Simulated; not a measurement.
Input

```yaml
crystal:
  lattice:
    - [0.0, 1.8924348942, 1.8924348942]
    - [1.8924348942, 0.0, 1.8924348942]
    - [1.8924348942, 1.8924348942, 0.0]
  atoms:
    - { symbol: Ru, position: [0.0, 0.0, 0.0], spin: 1.0 }
hamiltonian:
  xc: pbe
  pseudopotentials:
    kind: paw
    paw:
      Ru: "pseudopotentials/Ru.paw"
basis:
  ecutwfc: 420
  fft_grid_basis: typed
kpoints:
  mp_grid: { grid: [14, 14, 14], shift: [0, 0, 0] }
magnetization:
  spin_polarized: true
scf:
  occupations: { method: fermi_dirac, width: 0.05 }
relax:
  max_steps: 60
  f_tol: 0.01
  cell: {}
```

Output

```
Engine: dft, aarch64-unknown-linux-gnu
Pseudopotentials: kind: paw
Pseudopotential: Ru, paw, valence charge 16, recommended cutoff 420 eV (normal) 
Functional definition: PBE
  parameter kappa = 0.804
  parameter beta = 0.06672455060314922
  exchange = pbe_x(kappa = kappa, mu = beta*pi^2/3)
  correlation = pbe_c(beta = beta)
Crystal: 1 atoms, lattice volume = 13.555 Å³
Basis set: ecut = 420 eV, 283 PW (Γ), exchange–correlation on 36×36×36 points (8 copies of the dense FFT grid, shifted against one another)
Bands: 13, of which v1, the nominal top of the filled ones, is band 8 counted from 1 (7 counted from 0)
Symmetry: 48 space group operations
Space group: Fm-3m (ITA 225), of the structure as read, at distance tolerance 2.4e-5 Å
Magnetic group: BNS 225.116 (UNI 1618), of the structure as read, at distance tolerance 2.4e-5 Å
k-points: 104 of 2744
Non-local potential: Ru, projectors of the file, l = 0: 3, l = 1: 2, l = 2: 2, l = 3: 1
PAW form: soft (Blöchl's): semilocal exchange-correlation on the pseudo side does not see the compensation charge
PAW one-centre angular grid: Ru, 590 points (default); XC on 64 Gauss nodes
Initial density: superposition of atomic densities (chi_scale 0.1, normalization cell)
Starting moments: Σ|m| = 1 μB on 1 of 1 site
Initial wavefunctions: pseudopotential atomic-orbital guess
Functional: x = pbe(κ = 0.804, μ = 0.2195149727645171), c = pbe(β = 0.06672455060314922)
SCF iter   1: F=—  HF=-5879.497362 eV  |F-HF|=—  |Δ(HF+E_count)|=         —  Δρ=7.77e-2 (↑7.77e-2 ↓5.02e-2)  dr2=1.94e0  dr2_m=7.51e-2  M=0.495 μB ∫|m|=0.498 μB  β_m=0.30  ethr=3.10e-3  ⟨swp⟩=5.8  Hψ=14570  notcnv=0
Mixer restart at iter 1: flushing history
SCF iter   2: F=—  HF=-5878.548401 eV  |F-HF|=—  |Δ(HF+E_count)|=   9.49e-1  Δρ=3.57e-2 (↑3.57e-2 ↓2.11e-2)  dr2=2.36e-1  dr2_m=4.15e-2  M=0.464 μB ∫|m|=0.467 μB  β_m=0.38  ethr=3.10e-3  ⟨swp⟩=2.9  Hψ=6709  notcnv=0  defer=99
SCF iter   3: F=—  HF=-5878.590996 eV  |F-HF|=—  |Δ(HF+E_count)|=         —  Δρ=3.06e-2 (↑3.06e-2 ↓3.05e-2)  dr2=1.03e-2  dr2_m=1.09e-1  M=0.136 μB ∫|m|=0.137 μB  β_m=0.38  ethr=1.47e-3  ⟨swp⟩=2.2  Hψ=4399  notcnv=0  defer=99
Mixer restart at iter 3: flushing history
SCF iter   4: F=—  HF=-5878.577348 eV  |F-HF|=—  |Δ(HF+E_count)|=   1.36e-2  Δρ=2.10e-2 (↑2.10e-2 ↓2.05e-2)  dr2=3.62e-3  dr2_m=5.10e-2  M=0.103 μB ∫|m|=0.104 μB  β_m=0.69  ethr=6.43e-5  ⟨swp⟩=1.1  Hψ=3188  notcnv=0  defer=98
SCF iter   5: F=—  HF=-5878.567668 eV  |F-HF|=—  |Δ(HF+E_count)|=   9.68e-3  Δρ=2.56e-3 (↑1.26e-3 ↓2.56e-3)  dr2=5.92e-4  dr2_m=3.64e-4  M=0.016 μB ∫|m|=0.016 μB  β_m=0.69  ethr=2.26e-5  ⟨swp⟩=2.0  Hψ=5181  notcnv=0  defer=99
...
SCF iter   5: F=—  HF=-5878.573289 eV  |F-HF|=—  |Δ(HF+E_count)|=  7.66e-10  Δρ=4.18e-7 (↑3.61e-7 ↓4.18e-7)  dr2=8.35e-11  dr2_m=2.29e-13  M=0.000 μB ∫|m|=0.000 μB  β_m=0.73  ethr=1.00e-12  ⟨swp⟩=1.5  Hψ=2836  notcnv=0
SCF iter   6: F=—  HF=-5878.573289 eV  |F-HF|=—  |Δ(HF+E_count)|=  3.69e-10  Δρ=1.07e-7 (↑1.03e-7 ↓1.07e-7)  dr2=5.72e-12  dr2_m=1.38e-15  M=0.000 μB ∫|m|=0.000 μB  β_m=0.86  ethr=1.00e-12  ⟨swp⟩=2.6  Hψ=4073  notcnv=0
SCF iter   7: F=-5878.573289 eV  HF=-5878.573289 eV  |F-HF|=3.64e-12  |Δ(HF+E_count)|=  1.27e-11  Δρ=7.39e-8 (↑7.07e-8 ↓7.39e-8)  dr2=2.78e-12  dr2_m=1.01e-15  M=-0.000 μB ∫|m|=0.000 μB  ethr=1.00e-12  ⟨swp⟩=3.5  Hψ=9754  notcnv=0
the starting moments were not kept: the SCF closed with an absolute magnetisation of 6.5e-8 μB, where they sum to 1 μB in size (1 site). That is at most 0.1 of that sum. Measured as dr2_m measures the in/out step, that magnetisation stands 2.7e-15 eV from none, at or under the dr2_threshold of 1.0e-11 eV: it is no larger than a step whose dr2_m would equal this threshold.
SCF 5 converged in 7 iterations: F = -5878.573289 eV  dr2 = 2.78e-12
relax step   5: F+E_penalty+E_count = -5878.57328913 eV  Δ(F+E_penalty+E_count) = -1.134e-4 eV  max|allowed force component| = 0.000e0 eV/Å  Δτ_max = 0.0000 Å  P = -0.002 GPa  Ω = 13.841 Å³  stress off target by 2.28e-3 GPa  SCF on the basis re-selected at this cell (its energy is not comparable with the rows above)  (7 SCF iters)
basis re-selected at this cell: Δ(F+E_penalty+E_count) = -1.134e-4 eV, ΔP = -0.012 GPa vs the last step (what re-selecting the basis moved, of the pressure what is left beyond the Pulay correction that the steps carried, after the strain that the cell walked since its last selection, with what the two solves' SCF thresholds leave and, on support functions, any second-order correction that the steps lacked; it is no measure of the basis error at this ecutwfc). The dense FFT grid was sized anew with the basis: this SCF ran on 20×20×20 points, the steps before it on 18×18×18, so part of this shift can come from that change (see relax.cell in the input reference). This SCF's stress stands 2.28e-3 GPa from its target on what of the cell is left free (relax.cell.stress_tol is 5.00e-2 GPa) and its largest allowed force component is 0.00e0 eV/Å (relax.f_tol is 1.00e-2 eV/Å): within both
SCF converged after 7 iterations
Magnetization: -0.0000 μB (8.0000 up, 8.0000 down)
Absolute magnetization: 0.0000 μB (∫|ρ↑−ρ↓|, with the PAW one-centre terms)
Spin contamination: 0.0000 ħ² per cell (⟨S²⟩ above its minimum at these occupations)
Per-site moments (μB) at R_I (Å): [(-6.163550214614027e-8, 1.1116893275725435)]
Free energy (F): -5878.573289 eV
Harris-Foulkes:  -5878.573289 eV  (|F-HF|=3.64e-12)
Internal energy: -5878.560963 eV  (E = F + TS)
E sigma→0 (E₀):  -5878.567126 eV
Entropy (-TS):   -0.012326 eV (-12.326 meV/atom)
Fermi energy:    22.847481 eV
--- Per-component energies (eV) ---
  E_band       = -60.586164
  E_kinetic    = 513.781034
  E_local      = -1277.358311  (includes V_loc(G=0)·N_el)
  E_nonlocal   = 343.097861
  E_hartree    = 410.286242
  E_xc         = -190.409670
  E_vxc        = -239.039916  (∫ρ·V_xc dr)
  E_paw        = -3460.713540  (= ΣΔE_a)
  E_vpaw       = -221.639186  (= ΣTr[D̂ρ^β])
  E_aug_tail   = -0.000194  (compensation charges beyond the density's cutoff)
  E_ewald      = -2217.244384
  E_smearing   = -0.012326  (= −TS)
  E_closure    = -0.000000  (closes the sum)
  Σ components = -5878.573289   (vs F -5878.573289, Δ=0.00e0)
--- Forces (eV/Å), atoms counted from 1 ---
  atom   1  Ru    -0.00000000     0.00000000    -0.00000000
  max |Σ_I F_I| component: 2.88e-32 eV/Å
--- Stress (GPa, compression-positive) ---
       -0.002277      -0.000000      -0.000000
       -0.000000      -0.002277      -0.000000
       -0.000000      -0.000000      -0.002277
  P = ⅓ Tr σ = -0.0023 GPa (-0.023 kbar)
--- Relaxed structure (4 steps of the walk, 4 accepted, 1 SCFs on fresh bases) ---
  F+E_penalty+E_count = -5878.57328913 eV   max|allowed force component| = 0.000e0 eV/Å   (the final SCF, on the basis selected at the relaxed cell)
  cell:  # Å, volume = 13.8409 Å³
    - [-2.3566095652142103e-34, 1.9056559081194149, 1.9056559081194149]
    - [1.9056559081194149, -6.751367943586657e-34, 1.9056559081194149]
    - [1.9056559081194149, 1.9056559081194149, 5.732293537007542e-35]
  atoms:
    - { symbol: Ru, position: [0.0, 0.0, 0.0] }
```

A run of the PBE relaxation behind this took 7.6 s on 2 threads of Arm Neoverse V1, with a peak memory of 0.28 GiB. Launch command: `dft run input.yaml --threads 2 --pin off --max-ram 6144MiB --backend cpu --events-out ev --progress --plain --runs-dir out`. The host was shared, and the program was a development build.
